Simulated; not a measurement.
# Mn2N: the cost of one run

Program: an electronic-structure code. Level of theory: DFT PBE, scalar-relativistic, plane waves, PAW. These are calculated values, not measurements.

## 1. Starting point

The structure is orthorhombic, space group Pbcn (No. 60). The conventional cell has a = 4.391 Å, b = 5.623 Å, c = 4.872 Å, α = 90.00°, β = 90.00°, γ = 90.00°. Around Mn (site symmetry 1) lie 3 N at 1.95 to 1.98 Å. Around N (site symmetry 2) lie 6 Mn at 1.95 to 1.98 Å.

Structure file:

```
CELL_PARAMETERS angstrom
4.39071 0.00000 0.00000
0.00000 5.62292 0.00000
0.00000 0.00000 4.87247
ATOMIC_POSITIONS crystal
Mn 0.74546 0.37653 0.08237
Mn 0.24546 0.12347 0.91763
Mn 0.75454 0.12347 0.58237
Mn 0.25454 0.37653 0.41763
Mn 0.74546 0.62347 0.58237
Mn 0.24546 0.87653 0.41763
Mn 0.75454 0.87653 0.08237
Mn 0.25454 0.62347 0.91763
N 0.00000 0.37217 0.75000
N 0.50000 0.12783 0.25000
N 0.00000 0.62783 0.25000
N 0.50000 0.87217 0.75000
```

(A quick probe on a coarse mesh, which set the mesh and smearing, is not shown.)

## 3. Rough relaxation on the coarse mesh

The input, input.yaml:

```yaml
crystal:
  lattice:
    - [4.3907080402, 0.0, 0.0]
    - [0.0, 5.6229210903, 0.0]
    - [0.0, 0.0, 4.8724692401]
  atoms:
    - { symbol: Mn, position: [0.74546435, 0.3765306, 0.08236641], spin: 2.13 }
    - { symbol: Mn, position: [0.24546435, 0.1234694, 0.91763359], spin: 2.13 }
    - { symbol: Mn, position: [0.75453565, 0.1234694, 0.58236641], spin: 2.13 }
    - { symbol: Mn, position: [0.25453565, 0.3765306, 0.41763359], spin: 2.13 }
    - { symbol: Mn, position: [0.74546435, 0.6234694, 0.58236641], spin: 2.13 }
    - { symbol: Mn, position: [0.24546435, 0.8765306, 0.41763359], spin: 2.13 }
    - { symbol: Mn, position: [0.75453565, 0.8765306, 0.08236641], spin: 2.13 }
    - { symbol: Mn, position: [0.25453565, 0.6234694, 0.91763359], spin: 2.13 }
    - { symbol: "N", position: [0.0, 0.3721698, 0.75], spin: -0.13 }
    - { symbol: "N", position: [0.5, 0.1278302, 0.25], spin: -0.13 }
    - { symbol: "N", position: [0.0, 0.6278302, 0.25], spin: -0.13 }
    - { symbol: "N", position: [0.5, 0.8721698, 0.75], spin: -0.13 }
basis:
  ecutwfc: 420
kpoints:
  mp_grid: { grid: [4, 4, 4] }
hamiltonian:
  xc: pbe
scf:
  occupations: { method: gaussian, width: 0.1 }
  lower_state_search: "off"
output:
  forces: true
  stress: true
  eigenvalues: true
  populations: true
magnetization:
  spin_polarized: true
relax:
  adjacent_minimum: "off"
  f_tol: 0.04
  max_steps: 70
  cell: { stress_tol: 0.4 }
```

The run is started by

```console
$ dft run input.yaml --threads 1 --pin off --max-ram 2560MiB --backend cpu --events-out ev --progress --plain --runs-dir out
```

What time and memory should one allow on 1 thread of Intel Xeon 6975P-C (Granite Rapids), shared host?

About 2.2 min, with a peak of 0.77 GiB.
